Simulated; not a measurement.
Energy ranking of Lu3As2Pb3 structures

Computed with an electronic-structure code, DFT PBE, scalar-relativistic, plane waves, PAW. All cells share a 420 eV cutoff and Γ-centred k meshes spaced at most about 0.3 Å⁻¹ (about 0.25 or finer for metals, 2π included). No spin polarisation.

Energies over the elements count from the elements' standard structures at the same level, with no fitted energy shifts.

These are static total energies at zero pressure. The comparison covers the computed candidates alone. Spin–orbit coupling, which can matter for Pb, is left out. In Pmmm, R-3m, P6/mmm an odd number of electrons in the primitive cell allows no gap without spin; a larger cell or a magnetic state could open one. The reference form of As is held partly by dispersion forces, which this level lacks.

Invented guesses were relaxed alike, and ends that match in structure were merged. ΔE counts from the first row. Coordination counts Lu or Pb atoms around As (for each partner element, those within 1.25 times its shortest distance or 1.15 times the sum of covalent radii, where it is the nearest in units of that sum or under 1.3; a plus sign parts groups by distance over the sum of covalent radii). The ends were matched against large subsets of the Crystallography Open Database and the Materials Project, so a missing match doesn't prove that a structure is unreported.

```json
{"#": "1", "reached from": "Fe2Pd3Au3 type (Pmmm)", "type and space group": "Pmmm (No. 47)", "atoms": "8", "Å³/atom": "25.6", "coordination": "As 6", "ΔE (meV/atom)": "0", "gap on mesh (eV)": "0.00", "in databases": "no match"}
{"#": "2", "reached from": "K3Ag3As2 type (R-3m)", "type and space group": "R-3m (No. 166)", "atoms": "8", "Å³/atom": "28.5", "coordination": "As 1+3", "ΔE (meV/atom)": "334", "gap on mesh (eV)": "0.00", "in databases": "no match"}
{"#": "3", "reached from": "random cell", "type and space group": "P6/mmm (No. 191)", "atoms": "8", "Å³/atom": "38.5", "coordination": "As 3", "ΔE (meV/atom)": "1009", "gap on mesh (eV)": "0.00", "in databases": "no match"}
```

The lowest: Space group Pmmm (No. 47), orthorhombic, a = 4.313 Å, b = 5.441 Å, c = 8.712 Å. Around Lu on its first site lie 4 Pb at 3.02 Å, 4 As at 3.37 Å and 4 Lu at 3.47 Å; Lu on its second site is surrounded by 4 As at 3.20 Å and 8 Pb at 3.47–3.53 Å; Lu on its third site has 4 As at 2.94 Å, 4 Pb at 3.45 Å and 4 Lu at 3.47 Å; As is surrounded by 2 Lu at 2.94 Å, 4 Lu at 3.20–3.37 Å and 6 Pb at 3.47–3.60 Å; Pb on a site of symmetry mm2 has 2 Lu at 3.02 Å, 2 Pb at 3.11 Å, 4 Lu at 3.45–3.53 Å and 4 As at 3.47 Å; 1 more site not described. Its energy over the elements is −0.36 eV/atom. A negative formation energy is needed for stability but isn't enough: competing phases decide. An observed structure of this formula, if there is one, may be missing.

```cif
data_structure
_symmetry_space_group_name_H-M 'Pmmm'
_symmetry_Int_Tables_number 47
_cell_length_a 4.3132
_cell_length_b 5.4413
_cell_length_c 8.7118
_cell_angle_alpha 90.000
_cell_angle_beta 90.000
_cell_angle_gamma 90.000
_cell_volume 204.46
loop_
_atom_site_label
_atom_site_type_symbol
_atom_site_symmetry_multiplicity
_atom_site_Wyckoff_symbol
_atom_site_fract_x
_atom_site_fract_y
_atom_site_fract_z
_atom_site_occupancy
Lu1 Lu 1 e 0.00000 0.50000 0.00000 1
Lu2 Lu 1 d 0.50000 0.00000 0.50000 1
Lu3 Lu 1 b 0.50000 0.00000 0.00000 1
As1 As 2 q 0.00000 0.00000 0.22870 1
Pb1 Pb 2 t 0.50000 0.50000 0.24271 1
Pb2 Pb 1 g 0.00000 0.50000 0.50000 1
```

The second: Space group R-3m (No. 166), trigonal, a = 6.192 Å, c = 20.569 Å. Lu on a site of symmetry 3m has 1 As at 2.66 Å, 1 Lu at 3.34 Å, 6 Pb at 3.52 Å, 3 As at 3.68 Å and 3 Lu at 3.98 Å; Lu on a site of symmetry -3m has 6 As at 3.69 Å, 6 Pb at 3.87 Å and 6 Lu at 3.98 Å; As has 1 Lu at 2.66 Å, 3 Pb at 3.10 Å and 6 Lu at 3.68–3.69 Å; around Pb lie 4 Pb at 3.10 Å, 2 As at 3.10 Å, 4 Lu at 3.52 Å and 2 Lu at 3.87 Å. Counting Lu or Pb atoms around As, the first has As 6 and the second has As 1+3. Cells relaxed within their symmetry can be saddle points. Some structure types and database cells were kept out of the candidates from the start, so a known form may be missing.
